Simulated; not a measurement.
Run this with the program through its Python package and show what comes out.

Script `transition_ti3ga.py`:
```python
import warnings

import dft as az
import numpy as np
import pandas as pd

SCF_TOL = 1e-06
MAX_SCF = 80
CUTOFF = 470
XC = "rpbe"
KSPACING = 0.26
SMEARING = "fermi_dirac"
SIGMA = 0.05


def cu3au(A, B, a):
    return (
        az.Lattice.cubic(a)
        .space_group(221)
        .atom(A, (0, 0, 0))
        .atom(B, (0, 0.5, 0.5))
    )


def reo3(A, B, a):
    return (
        az.Lattice.cubic(a)
        .space_group(221)
        .atom(A, (0, 0, 0))
        .atom(B, (0.5, 0, 0))
    )


def compute(name, crystal, pressure=0.0):
    calc = crystal.calculation()
    calc = calc.scf(tolerance=SCF_TOL, max_iterations=MAX_SCF).mixing("anderson")
    calc = calc.basis(CUTOFF)
    calc = calc.functional(XC)
    calc = calc.kpoints(spacing=KSPACING)
    calc = calc.occupations(SMEARING, width=SIGMA)
    calc = calc.relax(force_tolerance=0.02, max_steps=40, cell=True, pressure=pressure)
    return calc.run(threads=1, backend="cpu")


def volume_per_atom(outcome):
    return abs(np.linalg.det(outcome.lattice.cell_ang)) / len(outcome.lattice.sites)


def main() -> None:
    warnings.simplefilter("ignore")

    phases = {}
    phases["Cu3Au"] = cu3au("Ga", "Ti", 4.03)
    phases["ReO3"] = reo3("Ga", "Ti", 4.4)

    pressures = [0, 15, 30, 45]
    enthalpy, volume = {name: [] for name in phases}, {name: [] for name in phases}
    for p in pressures:
        for name, crystal in phases.items():
            o = compute(name, crystal, pressure=p)
            volume[name].append(volume_per_atom(o))
            enthalpy[name].append(o.report["energy_sigma0_ev"] / len(o.lattice.sites) + p * volume[name][-1] / 160.21766)
    gap = np.array(enthalpy["ReO3"]) - np.array(enthalpy["Cu3Au"])
    rows = [(p, va, vb, 1000 * d) for p, va, vb, d in zip(pressures, volume["Cu3Au"], volume["ReO3"], gap)]
    print(pd.DataFrame(rows, columns=["P (GPa)", "V Cu3Au (A^3/atom)", "V ReO3 (A^3/atom)", "H(ReO3) - H(Cu3Au) (meV/atom)"]).round(4).to_string(index=False))
    crossings = [p0 - g0 * (p1 - p0) / (g1 - g0) for p0, p1, g0, g1 in zip(pressures, pressures[1:], gap, gap[1:]) if g0 * g1 < 0]
    print("crossing near", [round(float(p), 1) for p in crossings], "GPa") if crossings else print("no crossing in this range")


if __name__ == "__main__":
    main()
```

`python transition_ti3ga.py` gives:
```text
 P (GPa)  V Cu3Au (A^3/atom)  V ReO3 (A^3/atom)  H(ReO3) - H(Cu3Au) (meV/atom)
       0             16.7681            29.1345                      1658.8458
      15             14.9867            23.8675                      2621.2383
      30             13.8276            21.2225                      3374.3326
      45             12.9754            19.4898                      4022.0484
no crossing in this range
```

The settings weren't tested for convergence. At a fixed pressure a relaxation lowers the enthalpy F + PV, while F alone can rise. For the metals among these phases the mesh is modest: differences between phases can be off by up to 40 meV an atom. The program warned that this SCF threshold is loose for forces or stresses. Only these two structures are compared, at zero temperature and with their symmetry kept; either may be hypothetical, and another phase may be lower than both. Differences under about 40 meV an atom lie within the error of mesh and functional. The cells are prototypes set up for this calculation and needn't exist. The script silences warnings, which a real study should read. Run time: 2.1 min on 1 thread of Arm Neoverse V1, on a shared host, peak memory 0.54 GiB.
